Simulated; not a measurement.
Is this In₅Sb₂As₃ stable against decomposition?

Level of theory: DFT PBE, scalar-relativistic, plane waves, PAW. Settings: cutoff 420 eV, Γ-centred meshes spaced at most about 0.3 Å⁻¹, and about 0.25 Å⁻¹ or finer for metals (2π included), Gaussian smearing. No spin polarisation.

The zero of energy is the elements' standard structures at the same level; no fitted shifts are applied.

All energies are static (0 K, no zero-point motion). These runs have no spin–orbit coupling, which can matter for Sb. The reference form of As is held partly by dispersion forces, which this level lacks.

The competitors are the elements and 9 reference phases of this chemical system (from databases or known types, among them In2Sb, In2SbAs, In3As, In3Sb, In5Sb3, InAs, InSb, InSb3), relaxed at the same level; other known phases may be missing.

The candidate was reached from: As/Sb ordered on a cell of InSb.

```cif
data_structure
_symmetry_space_group_name_H-M 'P 1'
_symmetry_Int_Tables_number 1
_cell_length_a 8.3121
_cell_length_b 3.0116
_cell_length_c 10.4806
_cell_angle_alpha 90.000
_cell_angle_beta 99.683
_cell_angle_gamma 90.000
_cell_volume 258.63
loop_
_atom_site_label
_atom_site_type_symbol
_atom_site_fract_x
_atom_site_fract_y
_atom_site_fract_z
_atom_site_occupancy
In1 In 0.79265 0.40456 0.69033 1
In2 In 0.63077 0.97228 0.91208 1
In3 In 0.36923 0.97228 0.08792 1
In4 In 0.20735 0.40456 0.30967 1
In5 In 0.00000 0.88482 0.50000 1
Sb1 Sb 0.30547 0.08321 0.70600 1
Sb2 Sb 0.69453 0.08321 0.29400 1
As1 As 0.50000 0.18546 0.50000 1
As2 As 0.08264 0.12981 0.89902 1
As3 As 0.91736 0.12981 0.10097 1
```

Problem. Is it stable, and against what?

Solution. Not stable. Its formation energy is 0.085 eV/atom. The lowest competing mixture at this composition is this:

```csv
phase,space group,source,share of atoms,ΔE_f (eV/atom)
InAs,F-43m (No. 216),COD,0.6000,-0.244
InSb,F-43m (No. 216),COD,0.4000,-0.128
```

The mixture lies at -0.198 eV/atom, and the candidate lies 0.28 eV/atom above it. The candidate matches no cell in the subsets of the Crystallography Open Database and the Materials Project at hand. A phase this far over the hull is unlikely to be made. It holds Sb–Sb chains (shortest 3.01 Å).
